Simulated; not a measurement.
Level of theory: DFT PBE, scalar-relativistic, plane waves, PAW. All cells share a 420 eV cutoff and Γ-centred k meshes spaced at most about 0.3 Å⁻¹ (2π included). No spin polarisation.

All energies are static (0 K, no zero-point motion).

Compare these two cells of Tl₃ICl₂, each relaxed at this level.

A.

```
Tl I Cl
1.0
     4.56921    0.00000    0.00000
     0.00000    4.56921    0.00000
     0.00000    0.00000   12.13845
Tl I Cl
3 1 2
Direct
  0.00000 0.00000 0.61972
  0.00000 0.00000 0.29785
  0.50000 0.50000 0.88781
  0.50000 0.50000 0.20368
  0.00000 0.00000 0.85987
  0.50000 0.50000 0.63107
```

B.

```
Tl I Cl
1.0
     4.75160    0.00000    0.00000
    -2.37580    4.11500    0.00000
     0.00000    0.00000   11.66279
Tl I Cl
3 1 2
Cartesian
  0.0000 2.7433 3.6120
  2.3758 1.3717 8.0508
  0.0000 0.0000 0.0000
  0.0000 0.0000 5.8314
  0.0000 2.7433 9.8486
  2.3758 1.3717 1.8142
```

Question: Which is lower in energy, and by how much?

Answer: B is lower, by 44 meV/atom. A has space group P4mm (No. 99), 42.2 Å³/atom and a gap of 2.51 eV on its mesh; B has I and Cl ordered on rock salt sites, space group P-3m1 (No. 164), 38.0 Å³/atom and a gap of 2.28 eV. The shortest distance is 2.92 Å (Tl–Cl) in A and 3.28 Å (Tl–Cl) in B. In A, around Tl on its first site lie 1 Cl at 2.92 Å, 4 Cl at 3.23 Å and 1 Tl at 3.91 Å; I is surrounded by 4 Tl at 3.43 Å and 1 Tl at 3.83 Å; Cl on its first site has 1 Tl at 2.92 Å and 4 Tl at 3.25 Å; 3 more sites not described. In B, Tl on a site of symmetry 3m is surrounded by 3 Cl at 3.28 Å and 3 I at 3.53 Å; I has 6 Tl at 3.53 Å; around Cl lie 6 Tl at 3.28–3.29 Å; 1 more site not described. Both come from invented guesses.

No dispersion correction is applied, so the spacing and binding between layers, chains or molecules are poorly described (P4mm), and this can change margins and order among such cells. Spin–orbit coupling, which can matter for I and Tl, is left out. Kohn–Sham gaps at this level usually fall short of measured ones. The missing spin–orbit coupling can work the other way here. Cells relaxed within their symmetry can be saddle points.
